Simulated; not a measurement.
BPt:

```xyz
2
Lattice="-1.6113 1.6113 2.2516 1.6113 -1.6113 2.2516 1.6113 1.6113 -2.2516" Properties=species:S:1:pos:R:3 pbc="T T T"
B     0.0000    0.0000    2.2516
Pt    0.0000    0.0000    0.0000
```

The cell was built by a generator and needn't be a form met in nature.

```yaml
Program: an electronic-structure code
Task: relaxation of cell and atoms
Functional: HSEsol
Potentials_or_basis: built-in PAW
Cutoff: "420 eV (not typed: the program's choice for these potentials)"
k_mesh: 6 × 6 × 6
Occupations: fermi-dirac, width 0.05 eV
Spin: no spin polarisation
```

At the start: volume 11.69 Å³/atom.

Where does the relaxation end?

It ends after 6 steps and the volume is 11.11 Å³/atom (-5.0 %); space group Fm-3m (No. 225, to 0.05 Å).

The path:
```csv
step,energy change (eV),largest force (eV/Å),volume (Å³)
1,0.0000,0.0000,23.38
2,-0.0409,0.0000,21.75
3,-0.0499,0.0000,22.27
4,-0.0503,0.0000,22.23
5,-0.0504,0.0000,22.22
6,-0.0495,0.0000,22.22
```

Final structure:
```yaml
crystal:
  lattice:
    - [-1.57793, 1.57793, 2.23147]
    - [1.57793, -1.57793, 2.23147]
    - [1.57793, 1.57793, -2.23147]
  atoms:
    - { symbol: B, position: [0.50000, 0.50000, 0.00000] }
    - { symbol: Pt, position: [0.00000, 0.00000, 0.00000] }
```

Caveat: the k mesh is coarse (spacing up to 0.46 Å⁻¹), so the values aren't converged, least of all with exact exchange; the plane-wave basis is chosen anew once the cell has moved, so the energies of steps on either side of that aren't comparable; the PAW data sets come from PBE, with cores solved anew for the run's functional, which leaves a small shift of forces and pressure.

Timing: the HSEsol cell relaxation behind this (2 atoms in its input) took 3.6 min of wall time on one NVIDIA H100 GPU, with 2 threads of AMD EPYC 7R13 (Zen 3). The host was shared, and the program was a development build.
